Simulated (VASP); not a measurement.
Set up this calculation in VASP 6.6.1, as the native input.

```yaml
Task: Wannier functions by SCDM
Functional: PBE
Potentials_or_basis: VASP PAW PBE potentials, release 64 (Hg, S)
Cutoff: 520 eV
k_mesh: 4 × 4 × 4
Occupations: gaussian, width 0.02 eV
Spin: no spin polarisation
Further_INCAR_settings: ALGO = Normal; EDIFF = 1e-06; ISYM = -1
```

HgS:

```xyz
2
Lattice="3.8424 0.0000 0.0000 -1.9212 3.3276 0.0000 0.0000 0.0000 3.4918" Properties=species:S:1:pos:R:3 pbc="T T T"
Hg    0.0000    0.0000    0.0000
S     0.0000    2.2184    1.7459
```

The cell was built by a generator and needn't be a form met in nature.

One way to write it, as run:

POSCAR

```
HgS
1.0
    3.8423700000      0.0000000000      0.0000000000
   -1.9211800000      3.3275900000      0.0000000000
    0.0000000000      0.0000000000      3.4917800000
Hg S
1 1
Direct
    0.0000000000      0.0000000000      0.0000000000
    0.3333300000      0.6666700000      0.5000000000
```

INCAR.step1

```
PREC = Accurate
ENCUT = 520
EDIFF = 1E-6
ISMEAR = 0
SIGMA = 0.02
LREAL = False
LASPH = True
NELM = 60
ALGO = Normal
ISIF = 2
LWAVE = True
LCHARG = True
GGA = PE
```

INCAR.step2

```
PREC = Accurate
ENCUT = 520
EDIFF = 1E-6
ISMEAR = 0
SIGMA = 0.02
LREAL = False
LASPH = True
NELM = 60
ALGO = Normal
ISIF = 2
LWAVE = False
LCHARG = False
GGA = PE
ISTART = 1
ICHARG = 11
ISYM = -1
NUM_WANN = 9
LSCDM = True
```

KPOINTS

```
regular mesh
0
Gamma
  4 4 4
```

KPOINTS_OPT

```
path GMKGALHA,LM,KH
12
line-mode
reciprocal
 0.0000000000  0.0000000000  0.0000000000  G
 0.5000000000  0.0000000000  0.0000000000  M

 0.5000000000  0.0000000000  0.0000000000  M
 0.3333333333  0.3333333333  0.0000000000  K

 0.3333333333  0.3333333333  0.0000000000  K
 0.0000000000  0.0000000000  0.0000000000  G

 0.0000000000  0.0000000000  0.0000000000  G
 0.0000000000  0.0000000000  0.5000000000  A

 0.0000000000  0.0000000000  0.5000000000  A
 0.5000000000  0.0000000000  0.5000000000  L

 0.5000000000  0.0000000000  0.5000000000  L
 0.3333333333  0.3333333333  0.5000000000  H

 0.3333333333  0.3333333333  0.5000000000  H
 0.0000000000  0.0000000000  0.5000000000  A

 0.5000000000  0.0000000000  0.5000000000  L
 0.5000000000  0.0000000000  0.0000000000  M

 0.3333333333  0.3333333333  0.0000000000  K
 0.3333333333  0.3333333333  0.5000000000  H
```

KPOINTS_WAN

```
path GMKGALHA,LM,KH
12
line-mode
reciprocal
 0.0000000000  0.0000000000  0.0000000000  G
 0.5000000000  0.0000000000  0.0000000000  M

 0.5000000000  0.0000000000  0.0000000000  M
 0.3333333333  0.3333333333  0.0000000000  K

 0.3333333333  0.3333333333  0.0000000000  K
 0.0000000000  0.0000000000  0.0000000000  G

 0.0000000000  0.0000000000  0.0000000000  G
 0.0000000000  0.0000000000  0.5000000000  A

 0.0000000000  0.0000000000  0.5000000000  A
 0.5000000000  0.0000000000  0.5000000000  L

 0.5000000000  0.0000000000  0.5000000000  L
 0.3333333333  0.3333333333  0.5000000000  H

 0.3333333333  0.3333333333  0.5000000000  H
 0.0000000000  0.0000000000  0.5000000000  A

 0.5000000000  0.0000000000  0.5000000000  L
 0.5000000000  0.0000000000  0.0000000000  M

 0.3333333333  0.3333333333  0.0000000000  K
 0.3333333333  0.3333333333  0.5000000000  H
```

Potentials or basis: VASP PAW PBE potentials, release 64 (Hg, S).

The run is started by

```console
$ cat potpaw_PBE.64/Hg/POTCAR potpaw_PBE.64/S/POTCAR > POTCAR
$ cp INCAR.step1 INCAR
$ mpirun -np 1 vasp_std > vasp.out
$ cp INCAR.step2 INCAR
$ mpirun -np 1 vasp_std > vasp.out
```

It gave:

```
Band gap along the path : none (metal or under the smearing width)
```

Caveat: the k mesh is coarse (spacing up to 0.47 Å⁻¹), so the values aren't converged; spin-orbit coupling is left out, which moves the levels of the heavy elements.

Wall time 25 s on 1 thread of Intel(R) Xeon(R) 6975P-C (Granite Rapids), on a shared host, peak memory 0.19 GiB.
